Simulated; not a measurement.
**What a trial cell of CdF₂ relaxes into**

All numbers below come from DFT PBE, scalar-relativistic, plane waves, PAW. Cutoff 420 eV, Γ-centred k mesh, Gaussian smearing, no spin polarisation in the final step.

The start puts CdF₂ on the sites of a reported YCd2 cell (P-3m1, No. 164), with Cd in place of Y, F in place of Cd, at a guessed volume.

```
Cd F
1.0
     3.85827    0.00000    0.00000
    -1.92914    3.34136    0.00000
     0.00000    0.00000    2.76686
Cd F
1 2
Direct
  0.00000 0.00000 0.00000
  0.33333 0.66667 0.47830
  0.66667 0.33333 0.52170
```

Cell and atoms relax at zero pressure; the relaxation can't lower the symmetry of the start. After a coarse first stage the cell is made exact in the group found at 0.06 Å.

Energies over the elements count from the elements' standard structures at the same level (F₂ as a molecule), with no empirical corrections.

(1) What does it relax into?

(2) What are its volume, energy, density and gap?

Results:

(1) It keeps P-3m1 (No. 164), but not the shape of the type it started on. The result has the cadmium iodide structure. Conventional cell: a = 3.553 Å, c = 4.971 Å. Cd has 6 F at 2.28 Å; F has 3 Cd at 2.28 Å.

Space group P-3m1 (No. 164). a = 3.553 Å, b = 3.553 Å, c = 4.971 Å, α = 90.00°, β = 90.00°, γ = 120.00°
```tsv
atom	site	symmetry	x	y	z
Cd	1a	-3m.	0.0000	0.0000	0.0000
F	2d	3m.	0.3333	0.6667	0.2001
```

(2) The volume per atom is 18.1 Å³, the density is 4.6 g/cm³ and the energy over the elements is -2.108 eV/atom. The gap on the 6×6×6 mesh is 3.43 eV.

The final run used a 6×6×6 mesh on its 3-atom cell and 0.02 eV smearing. No dispersion correction is applied, so the spacing between layers, chains or molecules is poorly fixed, and with it the volume and density. A structure relaxed within its symmetry needn't be a true minimum. The steps took about 80 core-seconds in all.

Cost: 4 runs of about 1.4 core-minutes in all, on Arm Neoverse V2 (shared hosts).